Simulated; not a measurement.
# (110) slab of diamond Ge, 6.0 Å thick as cut, ended by F

PAW, plane waves, no spin–orbit coupling unless named; atoms relaxed with PBEsol, the curve by HSE06. The curve holds the local part of the PAW potentials, so its shape inside matter depends on the files.

```yaml
crystal:
  lattice:
    - [2.83780, -2.83780, 0.00000]
    - [0.00000, 0.00000, 5.67559]
    - [-15.21685, -15.21685, 0.00000]
  atoms:
    - { symbol: Ge, position: [0.99935, 0.99500, 0.36145] }
    - { symbol: Ge, position: [0.99965, 0.25278, 0.63844] }
    - { symbol: Ge, position: [0.99970, 0.99749, 0.54617] }
    - { symbol: Ge, position: [0.99926, 0.24923, 0.45377] }
    - { symbol: Ge, position: [0.49972, 0.49472, 0.63789] }
    - { symbol: Ge, position: [0.49966, 0.74915, 0.54556] }
    - { symbol: Ge, position: [0.49925, 0.49758, 0.45311] }
    - { symbol: Ge, position: [0.49934, 0.75300, 0.36082] }
    - { symbol: F, position: [0.99875, 0.18307, 0.29728] }
    - { symbol: F, position: [0.99961, 0.07109, 0.70375] }
    - { symbol: F, position: [0.50013, 0.68179, 0.70221] }
    - { symbol: F, position: [0.49801, 0.57178, 0.29547] }
```

Planar mean of the electrostatic potential energy along the normal, from the vacuum level:

z (Å), v (eV) and a bar:
```
     0.00       0.00 ##############################
     0.30       0.00 ##############################
     0.75       0.00 ##############################
     1.05       0.00 ##############################
     1.34       0.00 ##############################
     1.64       0.00 ##############################
     2.09       0.00 ##############################
     2.39       0.00 ##############################
     2.69       0.00 ##############################
     2.99       0.00 ##############################
     3.44       0.00 ##############################
     3.74       0.00 ##############################
     4.03       0.00 ##############################
     4.48      -0.01 ##############################
     4.78      -0.02 ##############################
     5.08      -0.08 ##############################
     5.38      -0.26 #############################
     5.83      -2.24 #########################
     6.13      -5.53 ##################
     6.43      -7.33 ##############
     6.72      -7.42 ##############
     7.17      -9.21 ##########
     7.47     -12.34 ###
     7.77     -13.76 
     8.07     -12.81 ##
     8.52      -8.91 ###########
     8.82      -7.75 #############
     9.12      -9.92 #########
     9.56     -13.52 #
     9.86     -13.83 
    10.16     -12.02 ####
    10.46      -9.21 ##########
    10.91      -8.09 #############
    11.21     -10.80 #######
    11.51     -13.23 ##
    11.81     -13.95 
    12.25     -11.20 ######
    12.55      -8.44 ############
    12.85      -7.96 #############
    13.30     -11.80 #####
    13.60     -13.61 #
    13.90     -13.27 #
    14.20     -10.78 #######
    14.65      -7.30 ##############
    14.94      -7.56 ##############
    15.24      -6.59 ################
    15.54      -3.82 ######################
    15.99      -0.42 #############################
    16.29      -0.12 ##############################
    16.59      -0.04 ##############################
    16.89      -0.01 ##############################
    17.34       0.00 ##############################
    17.63       0.00 ##############################
    17.93       0.00 ##############################
    18.38       0.00 ##############################
    18.68       0.00 ##############################
    18.98       0.00 ##############################
    19.28       0.00 ##############################
    19.73       0.00 ##############################
    20.03       0.00 ##############################
    20.32       0.00 ##############################
    20.62       0.00 ##############################
    21.07       0.00 ##############################
    21.37       0.00 ##############################
```

Problem. How far below the vacuum level do the top filled and the lowest empty level lie, by each functional?

Solution. PBEsol: 6.77 and 6.15 eV (gap 0.63 eV, a 6×4×1 mesh); HSE06: 7.39 and 5.83 eV (gap 1.56 eV, a 4×3×1 mesh). Either level can be a surface state and not a band edge of the crystal.

Wall-clock times: PBEsol single point (2 atoms), 1.9 s; PBEsol relaxation (12 atoms), 34 s; HSE06 single point (2 runs, 2 to 12 atoms), 2.8 to 7 min each. They ran on 7 threads of Arm Neoverse V2. This isn't a like-for-like benchmark. The hosts were shared, so the times are rough. The program was a development build.
